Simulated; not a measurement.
An input:

```yaml
crystal:
  lattice:
    - [-2.0794151346, 1.7122006211, 1.5218288065]
    - [1.7122006211, -2.0794151346, 1.5218288065]
    - [3.874015085, 3.874015085, -2.1943828604]
  atoms:
    - { symbol: Li, position: [0.9591474779, 0.0408525221, 1.0] }
    - { symbol: Li, position: [0.7908525221, 0.2091474779, 0.5] }
hamiltonian:
  xc: blyp
  pseudopotentials:
    kind: paw
    paw:
      Li: "pseudopotentials/Li.paw"
basis:
  ecutwfc: 420
  fft_grid_basis: typed
kpoints:
  mp_grid: { grid: [15, 15, 7], shift: [0, 0, 0] }
magnetization:
  spin_polarized: false
scf:
  occupations: { method: fermi_dirac, width: 0.1 }
  lower_state_search: "off"
output:
  stress: true
  write_density: true
  write_potential: true
  elf: true
  volumetric_format: npy
```

Terminal output

```
Engine: dft, x86_64-unknown-linux-gnu
Pseudopotentials: kind: paw
Pseudopotential: Li, paw, valence charge 3, recommended cutoff 420 eV (normal) 
Functional definition: BLYP
  parameter beta = 0.0042
  parameter a = 0.04918
  parameter b = 0.132
  parameter c = 0.2533
  parameter d = 0.349
  exchange = b88_x(beta = beta)
  correlation = lyp_c(a = a, b = b, c = c, d = d)
Crystal: 2 atoms, lattice volume = 41.652 Å³
Basis set: ecut = 420 eV, 785 PW (Γ), exchange–correlation on 48×48×80 points (8 copies of the dense FFT grid, shifted against one another)
Bands: 7, of which v1, the nominal top of the filled ones, is band 3 counted from 1 (2 counted from 0)
Symmetry: 4 space group operations
Space group: C2/c (ITA 15), of the structure as read, at distance tolerance 3.5e-5 Å
k-points: 424 of 1575
Non-local potential: Li, projectors of the file, l = 0: 3, l = 1: 2, l = 2: 1
PAW form: soft (Blöchl's): semilocal exchange-correlation on the pseudo side does not see the compensation charge
PAW one-centre angular grid: Li, 110 points (default); XC on 96 Gauss nodes
Initial density: superposition of atomic densities (neutral atoms: chi_scale 0, normalization atom), corrected by the library's trained network
Initial wavefunctions: pseudopotential atomic-orbital guess
Functional: x = b88, c = lyp
SCF iter   1: F=—  HF=-409.891013 eV  |F-HF|=—  |Δ(HF+E_count)|=         —  Δρ=6.30e-4  dr2=1.74e-4  ethr=1.77e-3  ⟨swp⟩=4.0  Hψ=20561  notcnv=0
SCF iter   2: F=—  HF=-409.891070 eV  |F-HF|=—  |Δ(HF+E_count)|=   5.72e-5  Δρ=4.09e-4  dr2=7.56e-5  ethr=2.90e-6  ⟨swp⟩=2.8  Hψ=7765  notcnv=0
SCF iter   3: F=—  HF=-409.891204 eV  |F-HF|=—  |Δ(HF+E_count)|=   1.34e-4  Δρ=6.22e-5  dr2=1.40e-6  ethr=1.26e-6  ⟨swp⟩=2.0  Hψ=4294  notcnv=0
iter 4 did not close the SCF: its close was put off for the readings that it lacked (scf_convergence_deferred on its scf_iter line)
SCF iter   4: F=-409.891209 eV  HF=-409.891209 eV  |F-HF|=5.43e-8  |Δ(HF+E_count)|=   4.58e-6  Δρ=4.88e-6  dr2=9.15e-9  ethr=2.34e-8  ⟨swp⟩=3.0  Hψ=4431  notcnv=0
iter 5 did not close the SCF: its close was put off for the readings that it lacked (scf_convergence_deferred on its scf_iter line)
SCF iter   5: F=-409.891209 eV  HF=-409.891209 eV  |F-HF|=5.06e-10  |Δ(HF+E_count)|=   6.77e-8  Δρ=6.90e-7  dr2=2.78e-10  ethr=1.53e-10  ⟨swp⟩=2.0  Hψ=4431  notcnv=0
SCF iter   6: F=-409.891209 eV  HF=-409.891209 eV  |F-HF|=1.17e-11  |Δ(HF+E_count)|=  6.61e-10  Δρ=5.91e-8  dr2=1.14e-12  ethr=4.63e-12  ⟨swp⟩=3.0  Hψ=10507  notcnv=0
SCF 1 converged in 6 iterations: F = -409.891209 eV  dr2 = 1.14e-12
SCF converged after 6 iterations
Free energy (F): -409.891209 eV
Harris-Foulkes:  -409.891209 eV  (|F-HF|=1.17e-11)
Internal energy: -409.857566 eV  (E = F + TS)
E sigma→0 (E₀):  -409.874387 eV
Entropy (-TS):   -0.033643 eV (-16.822 meV/atom)
Fermi energy:    1.342025 eV
--- Per-component energies (eV) ---
  E_band       = -183.607742
  E_kinetic    = 42.335936
  E_local      = -266.285943  (includes V_loc(G=0)·N_el)
  E_nonlocal   = -66.514514
  E_hartree    = 79.199261
  E_xc         = -19.266800
  E_vxc        = -24.985687  (∫ρ·V_xc dr)
  E_paw        = -43.281670  (= ΣΔE_a)
  E_vpaw       = -26.556082  (= ΣTr[D̂ρ^β])
  E_aug_tail   = 0.000024  (compensation charges beyond the density's cutoff)
  E_ewald      = -136.043859
  E_smearing   = -0.033643  (= −TS)
  E_closure    = 0.000000  (closes the sum)
  Σ components = -409.891209   (vs F -409.891209, Δ=0.00e0)
--- Stress (GPa, compression-positive) ---
       -0.464965       0.085174       0.012506
        0.085174      -0.464965       0.012506
        0.012506       0.012506      -0.542502
  P = ⅓ Tr σ = -0.4908 GPa (-4.908 kbar)
--- Band table (eV; the first three rows and the last of 424) ---
  k-point 0: bands = ["-45.9162", "-45.9005", "-2.1527", "1.3638", "4.2114", "13.2867", "13.3444"]
  k-point 1: bands = ["-45.9154", "-45.9013", "-2.0625", "0.8924", "4.8965", "13.3717", "13.4283"]
  k-point 2: bands = ["-45.9132", "-45.9035", "-1.7919", "0.0583", "6.3668", "12.3516", "13.6143"]
  k-point 423: bands = ["-45.8991", "-45.8979", "1.7205", "2.0935", "4.7892", "5.0675", "10.5462"]
```

Timing: the BLYP equation of state behind this (2 atoms in its input) needed 4.4 s on 2 threads of AMD EPYC 7R13 (Zen 3). The host was shared with other jobs. The program was a development build.
